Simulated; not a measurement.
CuO under changes of volume

One of the cells (12.473 Å³/atom); the others are scaled copies at fixed shape and fractional positions:

```
CELL_PARAMETERS angstrom
3.42205 0.00000 0.00000
0.00000 3.42205 0.00000
0.00000 0.00000 4.26046
ATOMIC_POSITIONS crystal
Cu 0.00000 0.50000 0.00000
Cu 0.50000 0.00000 0.50000
O 0.00000 0.00000 0.25000
O 0.00000 0.00000 0.75000
```

Measurements of this composition are mostly on another form, of space group No. 15.

* Program: an electronic-structure code
* Functional: RPBE
* Potentials or basis: built-in PAW
* Cutoff: 420 eV (not typed: the program's choice for these potentials)
* k mesh: 8 × 8 × 6
* Occupations: fermi-dirac, width 0.05 eV
* Spin: no spin polarisation

```csv
volume (Å³/atom),energy over the lowest point (meV/atom),pressure (GPa)
11.725,26.34,10.0
11.974,13.30,6.9
12.224,4.86,4.1
12.473,?,?
12.722,0.00,-0.7
12.972,2.64,-2.7
13.221,8.30,-4.5
```

Question: What does the run at 12.473 Å³/atom give?

Answer: Energy over the lowest point 0.58 meV/atom; pressure 1.6 GPa.

Worked out: A Birch-Murnaghan fit of order 3 (a polynomial in V^(-2/3)) to the other rows has its minimum at 12.64 Å³/atom with B0 = V·E''(V) = 111 GPa and B' = 4.7 at fixed shape and positions, which overstates the stiffness. It gives 0.58 meV/atom at 12.473 Å³/atom, against the run's 0.58, and -dE/dV = 1.5 GPa, against 1.6.

Energies are extrapolated to zero smearing.

Caveats: the run has no spin polarisation; the PAW data sets come from PBE, with cores solved anew for the run's functional, which leaves a small shift of forces and pressure.

Time and hardware: 7 timed runs behind this (RPBE single point; inputs of 4 atoms) took 2.5 to 3.6 s of wall time each (median 2.6 s), on 2 threads of Arm Neoverse V1. Launch command: `dft run input.yaml --threads 2 --pin off --max-ram 5632MiB --backend cpu --events-out ev --progress --plain --runs-dir out`. The hosts were shared with other jobs. The program was a development build.
